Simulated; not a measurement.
# ZrGe2: the cost of one run

Program: an electronic-structure code. Level of theory: DFT PBEsol, scalar-relativistic, plane waves, PAW. These are calculated values, not measurements.

1 further run of the same task is left out (set aside as unsound or not needed).

### Step 1. The starting structure

The structure is orthorhombic, space group Cmcm (No. 63). The conventional cell has a = 3.674 Å, b = 14.566 Å, c = 3.657 Å, α = 90.00°, β = 90.00°, γ = 90.00°. Zr (site symmetry m2m) is surrounded by 10 Si at 2.70 to 2.95 Å. Si (site symmetry m2m) has 2 Si at 2.41 Å and 6 Zr at 2.70 to 2.95 Å as nearest neighbours. Around Si (site symmetry m2m) lie 4 Si at 2.59 Å and 4 Zr at 2.80 Å.

Coordinates:

```cif
data_structure
_symmetry_space_group_name_H-M 'P 1'
_symmetry_Int_Tables_number 1
_cell_length_a 7.5111
_cell_length_b 7.5111
_cell_length_c 3.6568
_cell_angle_alpha 90.000
_cell_angle_beta 90.000
_cell_angle_gamma 151.685
_cell_volume 97.85
loop_
_atom_site_label
_atom_site_type_symbol
_atom_site_fract_x
_atom_site_fract_y
_atom_site_fract_z
_atom_site_occupancy
Zr1 Zr 0.89528 0.10472 0.75000 1
Zr2 Zr 0.10472 0.89528 0.25000 1
Si1 Si 0.55396 0.44604 0.75000 1
Si2 Si 0.44604 0.55396 0.25000 1
Si3 Si 0.25023 0.74977 0.75000 1
Si4 Si 0.74977 0.25023 0.25000 1
```

This cell was relaxed beforehand with the same method: volume 16.31 Å³/atom, gap on the mesh none (metal).

### Step 2. Swap Si → Ge

The start of ZrGe2: fractional positions of relaxed ZrSi2, cell scaled by 1.030, a guess from tabulated radii.

### Step 3. Probe: one point at the start (ZrGe2)

Contents of input.yaml:

```yaml
crystal:
  lattice:
    - [1.8929667389, -7.5043018789, 0.0]
    - [1.8929667389, 7.5043018789, 0.0]
    - [0.0, 0.0, 3.767908823]
  atoms:
    - { symbol: Zr, position: [0.8952826021, 0.1047173979, 0.75] }
    - { symbol: Zr, position: [0.1047173979, 0.8952826021, 0.25] }
    - { symbol: Ge, position: [0.5539585034, 0.4460414966, 0.75] }
    - { symbol: Ge, position: [0.4460414966, 0.5539585034, 0.25] }
    - { symbol: Ge, position: [0.2502317899, 0.7497682101, 0.75] }
    - { symbol: Ge, position: [0.7497682101, 0.2502317899, 0.25] }
basis:
  ecutwfc: 420
kpoints:
  mp_grid: { grid: [6, 6, 6] }
hamiltonian:
  xc: pbesol
scf:
  occupations: { method: gaussian, width: 0.1 }
output:
  forces: true
  stress: true
  eigenvalues: true
```

Run with:

```
$ dft run input.yaml --threads 1 --pin off --max-ram 2560MiB --backend cpu --events-out ev --progress --plain --runs-dir out
```

Q: Estimate wall time and peak memory on 1 thread of Intel Xeon Platinum 8488C (Sapphire Rapids), shared host.

About 13 s, with a peak of 0.54 GiB.
